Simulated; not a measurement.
## Which arrangement of a defect in cubic perovskite CaTiO3 is lowest?

Calculated with an electronic-structure code (density functional theory, PAW, plane waves); no spin–orbit coupling unless a column names it. Supercell Ca8Ti8O24H, charge 0, a = 7.683 Å, b = 7.683 Å, c = 7.683 Å, α = 90.00°, β = 90.00°, γ = 90.00°, the single k point (¼, ¼, ¼). All starts hold the same atoms, so total energies compare directly. Each was relaxed with PBEsol in a fixed cell.

Starts (places in fractions of the cell):
- start 1: an added H started as a split pair with an O atom at (0.250, 0.250, 0.500)
- start 2: an added H started as a split pair with a Ca atom at (0.500, 0.500, 0.500)
- start 3: H started at a second open point at (0.500, 0.750, 0.500)
- start 4: an added H started as a split pair with a Ti atom at (0.250, 0.250, 0.250)
- start 5: H started in the widest void at (0.250, 0.500, 0.500)
- start 6: H started on an O site and O started in the widest void, 1.92 Å apart at the start at (0.250, 0.250, 0.500; 0.000, 0.250, 0.500)
- start 7: H started midway between two neighbours at (0.375, 0.375, 0.500)
- start 8: H started on a Ti site and Ti started in the widest void, 2.72 Å apart at the start at (0.250, 0.250, 0.250; 0.000, 0.250, 0.000)

Problem. Which start is likely to end lowest, and by about how much?

Solution. PBEsol: start 6, start 8 (one structure), by 0.00 eV over the next.

```
  start  PBEsol energy above the lowest (eV)  moment (μB, PBEsol)      nearest atoms at the end (Å)
start 1                                 0.22                  1.0   O 1.00, O 1.82, Ti 2.14, O 2.17
start 2                                 0.00                  1.0  O 1.00, O 1.85, Ca 2.20, Ca 2.34
start 3                                 0.12                  1.0  O 1.01, O 1.69, Ca 2.18, Ca 2.21
start 4                                 0.17                  1.0  O 1.01, O 1.79, Ca 2.15, Ca 2.23
start 5                                 0.05                  1.0  O 1.01, O 1.73, Ca 2.18, Ca 2.20
start 6                                 0.00                  1.0   O 1.00, O 1.97, O 1.97, Ti 2.21
start 7                                 0.13                  1.0   O 1.00, O 1.82, Ti 2.13, O 2.16
start 8                                 0.00                  1.0   O 1.00, O 1.96, O 1.98, Ti 2.20
```

 The two lowest structures lie within 0.01 eV by PBEsol, inside the errors of such a cell. In start 4, start 6, start 8 an atom moved over 1.2 Å, so the end is another structure than the start's name says.

Nearest atoms count from the first placed atom, else from the first vacant site. Each end is a point of small forces, not tested as a minimum, and a lower structure may exist that no start reached. The ideal cubic host may itself distort, and open points of one kind can be equal by symmetry.

Run times: 9 timed runs behind this (inputs of 41 atoms) took 27 s to 2.8 min of wall time each (median 1.7 min), on 2 to 8 threads of various AMD EPYC, Arm Neoverse and Intel Xeon processors, plus one NVIDIA H100 GPU for 2 of the runs. Launch command of the longest: `dft run in.yaml --threads 8 --pin off --max-ram 13300MiB --runs-dir r --events-out ev --progress --plain`. The machines were shared, so the times are rough. The program was a development build.
